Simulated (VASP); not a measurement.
# AlFe in VASP: work function with PBE

Aim: the work function of AlFe with PBE.

Everything below comes from runs of VASP 6.6.1. Logs are shortened: lines on timing, memory, paths and dates and some standing lists are left out, and cuts for length are marked.

## 1. Starting point

The cell holds a slab with vacuum, 18 atoms: a = 2.868 Å, b = 4.056 Å, c = 30.225 Å, α = 90.00°, β = 90.00°, γ = 90.00°.

The cell was built by a generator and needn't be a form met in nature.

## 2. Work function, PBE

Input file INCAR:

```
PREC = Accurate
ENCUT = 520
EDIFF = 1E-6
ISMEAR = 1
SIGMA = 0.1
LREAL = False
LASPH = True
NELM = 100
ALGO = Normal
ISIF = 2
LWAVE = False
LCHARG = True
LDIPOL = True
IDIPOL = 3
DIPOL = 0.5 0.5 0.500
GGA = PE
LVHAR = True
LVACPOTAV = True
KPAR = 4
```

Input file KPOINTS:

```
Automatic mesh
0
Gamma
  13 10 1
```

Input file POSCAR:

```
AlFe                                    
1.0
    2.8682400000      0.0000000000      0.0000000000
    0.0000000000      4.0563038900      0.0000000000
    0.0000000000      0.0000000000     30.2252499000
  Fe              Al            
     9     9
Direct
     1.0000000000000000    0.0000000000000000    0.2332568681451643
     0.0000000000000000    0.5000000000000000    0.2983032717190500
     1.0000000000000000    0.0000000000000000    0.3659072095173518
     1.0000000000000000    0.5000000000000000    0.4327171757933051
     0.0000000000000000    0.0000000000000000    0.4999983299999968
     0.0000000000000000    0.5000000000000000    0.5672794842066956
     0.0000000000000000    1.0000000000000000    0.6340927904826481
     1.0000000000000000    0.5000000000000000    0.7016967282809499
     0.0000000000000000    0.0000000000000000    0.7667431318548356
     0.5000000000000000    0.5000000000000000    0.2299671096356641
     0.5000000000000000    0.0000000000000000    0.2995006050028381
     0.5000000000000000    0.5000000000000000    0.3655599096901972
     0.5000000000000000    0.0000000000000000    0.4329545052225152
     0.5000000000000000    0.5000000000000000    0.4999983299999968
     0.5000000000000000    0.0000000000000000    0.5670421547774857
     0.5000000000000000    0.5000000000000000    0.6344400903098028
     0.5000000000000000    0.0000000000000000    0.7004993949971619
     0.5000000000000000    0.5000000000000000    0.7700328903643358
```

Potentials or basis: VASP PAW PBE potentials, release 64 (Fe, Al).

Started as:

```sh
$ cat potpaw_PBE.64/Fe/POTCAR potpaw_PBE.64/Al/POTCAR > POTCAR
$ mpirun -np 4 vasp_std > vasp.out
```

OUTCAR:

```text
PREC = Accurate
   ENCUT = 520
   EDIFF = 1E-6
   ISMEAR = 1
   LREAL = False
   LASPH = True
   NELM = 100
   ISIF = 2
   GGA = PE

 ion  position               nearest neighbor table
   1  0.000  0.000  0.233-  11 2.46  11 2.46  10 2.49  10 2.49  10 2.49  10 2.49   2 2.82   2 2.82

   2  0.000  0.500  0.298-  11 2.48  11 2.48  11 2.48  11 2.48  12 2.49  12 2.49  10 2.51  10 2.51
                             1 2.82   1 2.82   3 2.88   3 2.88
   3  0.000  0.000  0.366-  11 2.47  11 2.47  13 2.48  13 2.48  12 2.48  12 2.48  12 2.48  12 2.48
                             4 2.86   4 2.86   2 2.88   2 2.88
   4  0.000  0.500  0.433-  13 2.48  13 2.48  13 2.48  13 2.48  12 2.49  12 2.49  14 2.49  14 2.49
                             3 2.86   3 2.86   5 2.87   5 2.87
   5  0.000  0.000  0.500-  13 2.48  13 2.48  15 2.48  15 2.48  14 2.48  14 2.48  14 2.48  14 2.48
                             4 2.87   4 2.87   6 2.87   6 2.87
   6  0.000  0.500  0.567-  15 2.48  15 2.48  15 2.48  15 2.48  16 2.49  16 2.49  14 2.49  14 2.49
                             7 2.86   7 2.86   5 2.87   5 2.87
   7  0.000  0.000  0.634-  17 2.47  17 2.47  15 2.48  15 2.48  16 2.48  16 2.48  16 2.48  16 2.48
                             6 2.86   6 2.86   8 2.88   8 2.88
   8  0.000  0.500  0.702-  17 2.48  17 2.48  17 2.48  17 2.48  16 2.49  16 2.49  18 2.51  18 2.51
                             9 2.82   9 2.82   7 2.88   7 2.88
   9  0.000  0.000  0.767-  17 2.46  17 2.46  18 2.49  18 2.49  18 2.49  18 2.49   8 2.82   8 2.82
[... 4 lines left out ...]
                            12 2.85  12 2.85  10 2.92  10 2.92
  12  0.500  0.500  0.366-   3 2.48   3 2.48   3 2.48   3 2.48   4 2.49   4 2.49   2 2.49   2 2.49
                            11 2.85  11 2.85  13 2.87  13 2.87
  13  0.500  0.000  0.433-   5 2.48   5 2.48   3 2.48   3 2.48   4 2.48   4 2.48   4 2.48   4 2.48
                            14 2.87  14 2.87  12 2.87  12 2.87
  14  0.500  0.500  0.500-   5 2.48   5 2.48   5 2.48   5 2.48   4 2.49   4 2.49   6 2.49   6 2.49
                            13 2.87  13 2.87  15 2.87  15 2.87
  15  0.500  0.000  0.567-   5 2.48   5 2.48   7 2.48   7 2.48   6 2.48   6 2.48   6 2.48   6 2.48
                            14 2.87  14 2.87  16 2.87  16 2.87
  16  0.500  0.500  0.634-   7 2.48   7 2.48   7 2.48   7 2.48   6 2.49   6 2.49   8 2.49   8 2.49
                            17 2.85  17 2.85  15 2.87  15 2.87
  17  0.500  0.000  0.700-   9 2.46   9 2.46   7 2.47   7 2.47   8 2.48   8 2.48   8 2.48   8 2.48
                            16 2.85  16 2.85  18 2.92  18 2.92
  18  0.500  0.500  0.770-   9 2.49   9 2.49   9 2.49   9 2.49   8 2.51   8 2.51  17 2.92  17 2.92

  LATTYP: Found a simple orthorhombic cell.
 ALAT       =     2.8682400000
 B/A-ratio  =     1.4142135560
 C/A-ratio  =    10.5379082294

  Lattice vectors:

 A1 = (   2.8682400000,   0.0000000000,   0.0000000000)
 A2 = (   0.0000000000,   4.0563038900,   0.0000000000)
 A3 = (   0.0000000000,   0.0000000000,  30.2252499000)

Analysis of symmetry for initial positions (statically):
=====================================================================
 Subroutine PRICEL returns:
 Original cell was already a primitive cell.

 Routine SETGRP: Setting up the symmetry group for a
 simple orthorhombic supercell.
[... 174 lines left out ...]
  Thomas-Fermi vector in A             =   2.208740
   LORBIT       =      0    0 simple, 1 ext, 2 COOP (PROOUT), +10 PAW based schemes
   GGA     = PE    functional components
   LHFCALC =     F    Hartree Fock is set to
   AEXX    =    0.0000 exact exchange contribution
   IVDW    =     0    specifies the selected vdW correction
   LEPSILON=     F    determine dielectric tensor
   LRPA    =     F    only Hartree local field effects (RPA)
 non-spin polarized calculation
 Methfessel and Paxton  Order N= 1 SIGMA  =   0.10
  energy-cutoff  :      520.00
  volume of cell :      351.65
 maximum number of plane-waves:      9523
 NGX is ok and might be reduce to    24
   NGX = 11   NGY = 15   NGZ =113

 number of electron      98.9999974 magnetization

 dipolmoment           0.000000      0.000000      0.001035 electrons x Angstroem

 Free energy of the ion-electron system (eV)
  ---------------------------------------------------
  ext. energy  EPLUGINS =         0.00000000
  ---------------------------------------------------
  free energy    TOTEN  =      -110.09052007 eV

  energy without entropy =     -110.08641983  energy(sigma->0) =     -110.08915332

 E-fermi :   3.0433     XC(G=0):  -8.0247

 val. band max:        3.0420604836   @ k =   0.3846   0.3000   0.0000
 cond. band min:       3.0474551008   @ k =   0.1538   0.3000   0.0000
 fundamental gap:      0.0053946172
 Fermi energy:         3.0432942355

 k-point     1 :       0.0000    0.0000    0.0000
  band No.  band energies     occupation
      1      -7.1751      2.00000
      2      -6.8658      2.00000
      3      -6.3528      2.00000
      4      -5.6502      2.00000
      5      -4.8227      2.00000
      6      -3.8974      2.00000
[... 1477 lines left out ...]
     58       4.4536     -0.00000
     59       4.6526     -0.00000

 [... further k-points ...]

------------------------ aborting loop because EDIFF is reached ----------------------------------------

  FORCE on cell =-STRESS in cart. coord.  units (eV):
  Direction    XX          YY          ZZ          XY          YZ          ZX
  --------------------------------------------------------------------------------------
  -------------------------------------------------------------------------------------
  Total       -4.3323265     -3.1278681     -0.0768741      0.0000000      0.0000000      0.0000000
  in kB      -19.7385794    -14.2509277     -0.3502473      0.0000000      0.0000000      0.0000000
  external PRESSURE =     -11.4465848 kB  Pullay stress =       0.0000000 kB

 VOLUME and BASIS-vectors are now :
 -----------------------------------------------------------------------------
  energy-cutoff  :      520.00
  volume of cell :      351.65
      direct lattice vectors                 reciprocal lattice vectors
     2.868240000  0.000000000  0.000000000     0.348645859  0.000000000  0.000000000
     0.000000000  4.056303890  0.000000000     0.000000000  0.246529853  0.000000000
     0.000000000  0.000000000 30.225249900     0.000000000  0.000000000  0.033084921

 POSITION                                       TOTAL-FORCE (eV/Angst)
 -----------------------------------------------------------------------------------
      0.00000      0.00000      7.05025         0.000000      0.000000      0.001916
      0.00000      2.02815      9.01629        -0.000000      0.000000     -0.001045
      0.00000      0.00000     11.05964         0.000000     -0.000000      0.000681
      0.00000      2.02815     13.07898         0.000000      0.000000      0.001819
      0.00000      0.00000     15.11257         0.000000      0.000000     -0.000000
      0.00000      2.02815     17.14616         0.000000      0.000000     -0.001819
[... 10 lines left out ...]
      1.43412      0.00000     21.17277         0.000000      0.000000      0.002357
      1.43412      2.02815     23.27444         0.000000     -0.000000     -0.002520
 -----------------------------------------------------------------------------------
    total drift:                                0.000000      0.000000      0.087055

  FREE ENERGIE OF THE ION-ELECTRON SYSTEM (eV)
  ---------------------------------------------------
  free  energy   TOTEN  =      -110.0905200701 eV

  energy  without entropy=     -110.0864198326  energy(sigma->0) =     -110.08915332

 vacuum level on the upper side and lower side of the slab         7.726         7.710
```

stdout:

```text
POSCAR found type information on POSCAR FeAl
 POSCAR found :  2 types and      18 ions
 scaLAPACK will be used
 -----------------------------------------------------------------------------
[... 26 lines left out ...]
|     Did not find any points to average over, which means that no vacuum     |
|     field-free region was found. Please increase the size of  your cell     |
|     in the dimension of the dipole correction to obtain accurate            |
|     workfunction values.                                                    |
|                                                                             |
 -----------------------------------------------------------------------------
```

Run time: 8.4 min. Hardware: 4 MPI ranks of Intel Xeon 6975P-C (Granite Rapids), shared host; peak memory 0.81 GiB.

What came out:

```yaml
Free_energy: -110.0905 eV
Largest_force: 0.004 eV/Å
Band_gap_on_the_k_mesh: none (metal or under the smearing width)
Work_function_of_the_upper_face: 4.68 eV
Work_function_of_the_lower_face: 4.67 eV
```

Forces in eV/Å, atoms in the order of the input:
```
Fe   0.000  0.000  0.002
Fe   0.000  0.000 -0.001
Fe   0.000  0.000  0.001
Fe   0.000  0.000  0.002
Fe   0.000  0.000  0.000
Fe   0.000  0.000 -0.002
Fe   0.000  0.000 -0.001
Fe   0.000  0.000  0.001
Fe   0.000  0.000 -0.002
Al   0.000  0.000  0.003
Al   0.000  0.000 -0.002
Al   0.000  0.000 -0.003
Al   0.000  0.000 -0.004
Al   0.000  0.000  0.000
Al   0.000  0.000  0.004
Al   0.000  0.000  0.003
Al   0.000  0.000  0.002
Al   0.000  0.000 -0.003
```

Levels at points of the mesh, in eV from the Fermi level:
| k point | band 47 | band 48 | band 49 | band 50 | band 51 | band 52 |
| --- | --- | --- | --- | --- | --- | --- |
| (0.00, 0.00, 0.00) | -0.05 | -0.04 | -0.02 | -0.01 | 0.02 | 0.09 |
| (0.00, 0.50, 0.00) | -0.07 | -0.03 | 0.08 | 0.12 | 0.19 | 0.21 |

Spin polarisation is off, so any magnetic state and its effect on volume and gap are missing.
